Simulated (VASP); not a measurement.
Write the native input for VASP 6.6.1 that does the following.

| Item | Value |
| --- | --- |
| Task | single point |
| Functional | r2SCAN |
| Potentials or basis | VASP PAW PBE potentials, release 64 (Si, O, H) |
| Cutoff | 450 eV |
| k mesh | 2 × 2 × 2 |
| Occupations | gaussian, width 0.02 eV |
| Spin | no spin polarisation |
| Further INCAR settings | ALGO = Normal; EDIFF = 1e-06 |

The structure of Si4HO8 (a cell with a defect) lies in POSCAR:

```
Si4HO8
1.0
    7.4000000000      0.0000000000      0.0000000000
    0.0000000000      7.4000000000      0.0000000000
    0.0000000000      0.0000000000      7.4000000000
Si O H
8 16 2
Direct
    0.0000000000      0.0000000000      0.0000000000
    0.0000000000      0.5000000000      0.5000000000
    0.5000000000      0.5000000000      0.0000000000
    0.5000000000      0.0000000000      0.5000000000
    0.7500000000      0.2500000000      0.7500000000
    0.2500000000      0.2500000000      0.2500000000
    0.2500000000      0.7500000000      0.7500000000
    0.7500000000      0.7500000000      0.2500000000
    0.1250000000      0.1250000000      0.1250000000
    0.8750000000      0.3750000000      0.6250000000
    0.3750000000      0.6250000000      0.8750000000
    0.6250000000      0.8750000000      0.3750000000
    0.3750000000      0.8750000000      0.6250000000
    0.8750000000      0.6250000000      0.3750000000
    0.6250000000      0.3750000000      0.8750000000
    0.1250000000      0.6250000000      0.6250000000
    0.8750000000      0.8750000000      0.1250000000
    0.3750000000      0.1250000000      0.3750000000
    0.3750000000      0.3750000000      0.1250000000
    0.8750000000      0.1250000000      0.8750000000
    0.6250000000      0.1250000000      0.6250000000
    0.1250000000      0.8750000000      0.8750000000
    0.1250000000      0.3750000000      0.3750000000
    0.6250000000      0.6250000000      0.1250000000
    0.4243243200      0.5000000000      0.5000000000
    0.5756756800      0.5000000000      0.5000000000
```

The cell was built by a generator and needn't be a form met in nature.

The input as run:

INCAR

```
PREC = Accurate
ENCUT = 450
EDIFF = 1E-6
ISMEAR = 0
SIGMA = 0.02
LREAL = False
LASPH = True
NELM = 60
ALGO = Normal
ISIF = 2
LWAVE = False
LCHARG = True
METAGGA = R2SCAN
LMIXTAU = True
LELF = True
LVHAR = True
```

KPOINTS

```
Automatic mesh
0
Gamma
  2 2 2
```

Potentials or basis: VASP PAW PBE potentials, release 64 (Si, O, H).

Launch:

```console
$ cat potpaw_PBE.64/Si/POTCAR potpaw_PBE.64/O/POTCAR potpaw_PBE.64/H/POTCAR > POTCAR
$ mpirun -np 1 vasp_std > vasp.out
```

It gave:

```
Largest force          : 4.887 eV/Å
Band gap on the k mesh : 6.27 eV, indirect (least direct gap 6.35 eV)
```

Caveat: the k mesh is coarse (spacing up to 0.42 Å⁻¹), so the values aren't converged; the PAW data sets were made with another functional, which shifts forces and pressure a little.

Run time: 13 min on 1 thread of AMD EPYC 9R45 96-Core Processor (Zen 5) (shared host), peak memory 0.46 GiB.
